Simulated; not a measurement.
Forms of Bi3SbO3: one energy to predict

Computed with DFT PBE, scalar-relativistic, plane waves, PAW. Settings: cutoff 420 eV, Γ-centred meshes spaced at most about 0.3 Å⁻¹, and about 0.25 Å⁻¹ or finer for metals (2π included), Gaussian smearing. No spin polarisation.

All energies are static (0 K, no zero-point motion). Rows are sorted by volume; energies count from the lowest form computed. Coordination counts O atoms around Bi and Sb (those within 1.25 times the shortest such distance or 1.15 times the sum of covalent radii; a plus sign parts nearer from farther groups; the shortest distance is added where it is long for a bond; a slash parts the counts of unlike sites). The table shows 7 of 8 forms computed.

```tsv
row	form	source	atoms	coordination	V (Å³/atom)	gap on mesh (eV)	ΔE (meV/atom)
1	P4mm	invented	7	Bi 1/4/4+4, Sb 4+4 from 4.0 Å	20.9	0	56
2	P4mm	invented	7	Bi 4/4+4 from 4.1 Å, Sb 1	21.1	0	?
3	Pm	invented	14	Bi 4/3+2/3+3/4+2 from 3.8 Å/6 from 3.8 Å, Sb 1	21.9	0	0
4	R3c	invented	14	Bi 2, Sb 3	22.0	0	58
5	P3m1	invented	7	Bi 3 from 3.5 Å/3+3, Sb 3+1 from 3.9 Å	22.4	0	115
6	P1	invented	14	Bi 1+1/2, Sb 3	24.2	0.77	11
7	R3m	invented	7	Bi 2+1, Sb 9 from 3.8 Å	26.6	0.67	141
```

The cell of row 2:

```
Sb Bi O
1.0
     3.92198    0.00000    0.00000
     0.00000    3.92198    0.00000
     0.00000    0.00000    9.59575
Sb Bi O
1 3 3
Direct
  0.00000 0.00000 0.31046
  0.50000 0.50000 0.99090
  0.00000 0.00000 0.72432
  0.50000 0.50000 0.48078
  0.50000 0.00000 0.85898
  0.00000 0.50000 0.85898
  0.00000 0.00000 0.10248
```

Q: Estimate the missing energy, and say where the row ranks.

A: 58 meV/atom, which puts it level, within the accuracy, with row 4 and below row 5. The shortest distance is 2.00 Å (Sb–O) in row 2 and 2.04 Å (Sb–O) in the lowest form (row 3).

An observed structure of this formula, if there is one, may be missing.

The k mesh leaves some 4 meV/atom of noise in the energy of each metallic cell. No dispersion correction is applied, so the spacing and binding between layers, chains or molecules are poorly described (P4mm at 20.9 Å³/atom, P4mm at 21.1 Å³/atom, P3m1), and this can change margins and order among such cells. These runs have no spin–orbit coupling, which can matter for Bi and Sb. Kohn–Sham gaps at this level usually fall short of measured ones. The missing spin–orbit coupling can work the other way here. The zero gap of P4mm at 20.9 Å³/atom, R3c, P4mm at 21.1 Å³/atom may come from the functional, which often closes small gaps. Cells relaxed within their symmetry can be saddle points. Some candidate types were left out of the draw beforehand, so a known form may be missing.
